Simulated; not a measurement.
Theory: DFT PBE, scalar-relativistic, plane waves, PAW. Settings: cutoff 420 eV, Γ-centred meshes spaced at most about 0.3 Å⁻¹, and about 0.25 Å⁻¹ or finer for metals (2π included), Gaussian smearing. No spin polarisation.

These are static total energies at zero pressure.

Compare these two cells of HfTe2, each relaxed at this level.

A.

Space group R-3m:H (No. 166). a = 3.978 Å, b = 3.978 Å, c = 22.735 Å, α = 90.00°, β = 90.00°, γ = 120.00°
| atom | site | symmetry | x | y | z |
| --- | --- | --- | --- | --- | --- |
| Hf | 3a | -3m | 0.0000 | 0.0000 | 0.0000 |
| Te | 6c | 3m | 0.6667 | 0.3333 | 0.0779 |

B.

Space group P-6m2 (No. 187). a = 3.916 Å, b = 3.916 Å, c = 10.611 Å, α = 90.00°, β = 90.00°, γ = 120.00°
| atom | site | symmetry | x | y | z |
| --- | --- | --- | --- | --- | --- |
| Hf | 1f | -6m2 | 0.6667 | 0.3333 | 0.5000 |
| Te | 2g | 3m. | 0.0000 | 0.0000 | 0.6744 |

Question: Which is lower in energy, and by how much?

Answer: A is lower, by 132 meV/atom. A has the cadmium chloride type, space group R-3m (No. 166), 34.6 Å³/atom and no gap on its mesh; B has space group P-6m2 (No. 187), 47.0 Å³/atom and a gap of 0.36 eV. Counting Te atoms around Hf (those within 1.25 times the shortest such distance or 1.15 times the sum of covalent radii), A and B both have Hf 6. Both come from invented guesses.

No dispersion correction is applied, so the spacing and binding between layers, chains or molecules are poorly described (R-3m, P-6m2), and this can change margins and order among such cells. Spin–orbit coupling, which can matter for Hf and Te, is left out. Kohn–Sham gaps at this level usually fall short of measured ones. The missing spin–orbit coupling can work the other way here. Cells relaxed within their symmetry can be saddle points.
